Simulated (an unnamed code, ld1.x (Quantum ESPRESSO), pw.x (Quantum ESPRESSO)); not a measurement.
**Equation-of-state test of one TM potential (hafnium)**

ld1.x (Quantum ESPRESSO) 7.5 input, shortened:

```
&input
   title='Hf', zed=72., rel=1, dft='PBESOL', iswitch=3,
   config='[Xe] 4f14 5d2 6s2 6p0'
 /
 &inputp
   pseudotype=2, tm=.true., lloc=0,
   nlcc=.true., rcore=2.10
 /
3
6P  2  1   0.00   0.00  3.15  3.15  0.0
5D  3  2   2.00   0.00  2.70  2.70  0.0
6S  1  0   2.00   0.00  2.90  2.90  0.0
 &test
   configts(1)='5d2 6s2 6p0'
 /
```

Atomic tests: cutoffs needed: 21 Ry and 25 Ry (the cutoffs (Ry, on a coarse ladder) from which the occupation-weighted sum of valence levels, in a spherical-Bessel basis at the reference potential, stays within 10 and 1 mRy of its value at 400 Ry); ghost test: no extra level below or beside the all-electron valence levels (p, d, s, f tested) (spherical-Bessel basis up to 400 Ry, 20 bohr box); largest excitation error: -301 meV (all-electron minus pseudo) for 5d1 6s0 6p0, out of 7 test configurations.

Crystal test: fcc Hf in pw.x 7.5, no spin, 13³ k-points, Fermi–Dirac smearing 0.01 Ry, cutoffs 50/200 Ry. The reference is all-electron LAPW (unnamed code) with the same functional, mesh and smearing; V0 and B0 come from Birch–Murnaghan fits to the pressures at five volumes. Errors are pseudo minus all-electron; Δ is the rms difference of the E(V) curves that follow from these fits, minima aligned, over ±6 % about the mean V0. Mesh and smearing are coarse, so the numbers serve the comparison and aren't converged zero-temperature values; the lattice is a test structure that the element need not adopt.

All-electron: a0 = 4.424 Å (V0 = 21.65 Å³/atom), B0 = 107.7 GPa.

Question: How far does the potential miss the all-electron equation of state?

Answer: mean pressure error (GPa): +2.40; a0 (Å): 4.454; a0 error (%): +0.67; B0 error (%): +5.0; Δ (meV/atom): 10.7. The largest radius (3.15 bohr) exceeds half the bond length (2.95 bohr), so the spheres overlap, which is one possible source of error among others. This is a poor potential for the solid.

```tsv
V (Å³/atom)	P all-electron (GPa)	P pseudo (GPa)
20.541	6.17	9.28
21.081	2.98	5.70
21.622	0.13	2.49
22.163	-2.43	-0.39
22.703	-4.73	-2.97
```

Question: At the middle volume, how do free energy and pressure move when the wave cutoff is lowered (ecutrho kept at four times it)?

Answer:

```json
{"cutoff (Ry)": "22", "shift of F (meV/atom)": "+32.6", "shift of P (GPa)": "-1.72"}
{"cutoff (Ry)": "30", "shift of F (meV/atom)": "+2.4", "shift of P (GPa)": "+0.01"}
{"cutoff (Ry)": "40", "shift of F (meV/atom)": "+0.7", "shift of P (GPa)": "-0.02"}
```

The run at the middle volume (84 k-points, 7 iterations) took about 6.7 s on one core of a shared host (Neoverse-V2, 48 threads, 185 GiB, load 23).
